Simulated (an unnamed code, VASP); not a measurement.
Si3S: VASP beside the unnamed code

```xyz
4
Lattice="0.0000 3.0517 3.0517 3.0517 0.0000 3.0517 3.0517 3.0517 0.0000" Properties=species:S:1:pos:R:3 pbc="T T T"
Si    3.0517    3.0517    3.0517
Si    1.5258    1.5258    1.5258
Si    4.5775    4.5775    4.5775
S     0.0000    0.0000    0.0000
```

Alike in both runs: functional r2SCAN; k mesh 4 × 4 × 4; occupations gaussian, width 0.1 eV; no spin polarisation.

The unnamed code relaxed the structure, and its values are those at the end. VASP's run is a single point on that final structure, the one shown.

|  | VASP | unnamed code |
| --- | --- | --- |
| version | VASP 6.6.1 | unnamed code |
| potentials or method | VASP PAW PBE potentials, release 64 (Si, S) | scalar-relativistic, plane waves, PAW |
| plane-wave cutoff (eV) | 520 | 500 |
| valence electrons in the cell | 18 | 18 |

|  | VASP | unnamed code | unnamed code less VASP |
| --- | --- | --- | --- |
| gap on the k mesh at the Fermi level (eV) | none | none | - |
| pressure (GPa) | -0.1 | 0.0 | +0.05 |

A gap of «none» marks a metal or a gap that the smearing closes. The functional is the same, so the differences come from potentials, cutoffs and numerics.

Caveats: the k mesh is coarse (spacing up to 0.45 Å⁻¹), so the values aren't converged; the PAW data sets were made with another functional, which shifts forces and pressure a little (VASP).
